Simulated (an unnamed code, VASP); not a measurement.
# Te2Pt in VASP and in the unnamed code

INCAR

```
PREC = Accurate ; ENCUT = 520
EDIFF = 1E-7 ; ISMEAR = 0
SIGMA = 0.05 ; LREAL = F
LASPH = T ; NELM = 60
ALGO = Normal ; ISIF = 2
LWAVE = F ; LCHARG = F
LNONCOLLINEAR = T ; MAGMOM = 0 -0.01 0.017 0 0 0 0 0 0
LORBIT = 11 ; LMAXMIX = 4
LDAU = T ; LDAUTYPE = 2
LDAUL = 2 -1 ; LDAUU = 5 0
LDAUJ = 0 0 ; LDAUPRINT = 1
GGA = PS ; NBANDS = 35
```

The input KPOINTS:

```
regular mesh
0
Gamma
  5 5 5
```

POSCAR

```
Te2Pt
1.0
    0.0000000000      3.3494736800      3.3494736800
    3.3494736800      0.0000000000      3.3494736800
    3.3494736800      3.3494736800      0.0000000000
Pt Te
1 2
Direct
    0.0000000000      0.0000000000      0.0000000000
    0.2500000000      0.2500000000      0.2500000000
    0.7500000000      0.7500000000      0.7500000000
```

Contents of input.yaml:

```yaml
crystal:
  lattice:
    - [0.0, 3.34947368, 3.34947368]
    - [3.34947368, 0.0, 3.34947368]
    - [3.34947368, 3.34947368, 0.0]
  atoms:
    - { symbol: Pt, position: [0.0, 0.0, 0.0], spin: 0.02, spin_axis: [0.0, -0.01, 0.017] }
    - { symbol: Te, position: [0.25, 0.25, 0.25] }
    - { symbol: Te, position: [0.75, 0.75, 0.75] }
hamiltonian:
  xc: pbesol
  pseudopotentials: { kind: paw }
  hubbard: { sites: [{ species: Pt, l: d, u_eff: 5.0 }] }
magnetization:
  noncollinear: true
  spin_orbit: false
kpoints:
  mp_grid: { grid: [5, 5, 5] }
scf:
  occupations: { method: gaussian, width: 0.05 }
output:
  forces: true
  stress: true
  eigenvalues: true
```

Measurements of this composition are mostly on another form, of space group No. 164.

Alike in both runs: task single point; functional PBEsol; k mesh 5 × 5 × 5; occupations gaussian, width 0.05 eV; non-collinear spin, random start; Hubbard terms Pt d U = 5 eV.

|  | VASP | unnamed code |
| --- | --- | --- |
| version | VASP 6.6.1 | unnamed code |
| potentials or method | VASP PAW PBE potentials, release 64 (Pt, Te) | unnamed-code PAW |
| plane-wave cutoff (eV) | 520 | 420 |
| valence electrons in the cell | 22 | 50 |

```tsv
	VASP	unnamed code	unnamed code less VASP
gap on the k mesh at the Fermi level (eV)	none	none	-
pressure (GPa)	-3.0	-0.4	+2.58
net moment per atom (μB)	0.15	0.14	-0.002
size of the moment on the site where the two differ most (μB)	0.17	0.12	-0.052
```

Site moments also hang on the region over which each program counts them. The programs project onto different local orbitals, so the same U acts differently. A gap of «none» marks a metal or a gap that the smearing closes. The two sets of potentials don't hold the same shells in valence.

Caveats: the U is typed as a test and isn't derived for this compound; the PAW data sets were made with another functional, which shifts forces and pressure a little (VASP); the magnetic or orbital state may not be the lowest (unnamed code); the PAW data sets come from PBE, with cores solved anew for the run's functional, which leaves a small shift of forces and pressure (unnamed code). The state reached can hang on the start; a lower one may exist. Spin-orbit coupling is left out, which matters for the levels of Pt, Te.

How long it took:

|  | VASP | unnamed code |
| --- | --- | --- |
| wall time | not given | 9.4 s |
| run on | 1 core | 2 threads |
| processor | Intel Xeon Platinum 8488C (Sapphire Rapids) | Intel Xeon Platinum 8559C (Emerald Rapids) |
| launch command | `mpirun -np 1 vasp_ncl > vasp.out` | `dft run input.yaml --threads 2 --pin off --max-ram 5632MiB --backend cpu --events-out ev --progress --plain --runs-dir out` |

Each time is that of a single run on a shared host, so it is rough. A time includes anything else that the run computed. The unnamed code was a development build.
